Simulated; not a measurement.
Level of theory: DFT PBE, scalar-relativistic, plane waves, PAW. All cells share a 420 eV cutoff and Γ-centred k meshes spaced at most about 0.3 Å⁻¹ (about 0.25 or finer for metals, 2π included). No spin polarisation.

All energies are static (0 K, no zero-point motion).

Two forms of HfAl3N were relaxed alike.

A.

```
Hf Al N
1.0
     4.18752    0.00000    0.00000
     0.00000    4.18752    0.00000
     0.00000    0.00000    4.18752
Hf Al N
1 3 1
Direct
  0.00000 0.00000 0.00000
  0.00000 0.50000 0.50000
  0.50000 0.00000 0.50000
  0.50000 0.50000 0.00000
  0.50000 0.50000 0.50000
```

B.

```
Hf Al N
1.0
     5.13184    0.00000    0.00000
    -2.56592    4.44431    0.00000
     0.00000    0.00000    4.14528
Hf Al N
1 3 1
Direct
  0.00000 0.00000 0.50000
  0.50000 0.00000 0.00000
  0.00000 0.50000 0.00000
  0.50000 0.50000 0.00000
  0.00000 0.00000 0.00000
```

Question: Which form is favoured at zero pressure, and by what margin per atom?

Answer: A is lower, by 289 meV/atom. A has the antiperovskite type, space group Pm-3m (No. 221), 14.7 Å³/atom and no gap on its mesh; B has space group P6/mmm (No. 191), 18.9 Å³/atom and no gap. Counting Al or Hf atoms around N (for each partner element, those within 1.25 times its shortest distance or 1.15 times the sum of covalent radii, where it is the nearest in units of that sum or under 1.3), A has N 6 and B has N 2. The denser one is the lower, and pressure would at first widen the difference. Even the lower one lies +0.05 eV/atom against the reference forms of the elements (uncorrected), a margin that errors in the energy of the gaseous reference can exceed. Both come from invented guesses.

Spin–orbit coupling, which can matter for Hf, is left out. Cells relaxed within their symmetry can be saddle points.
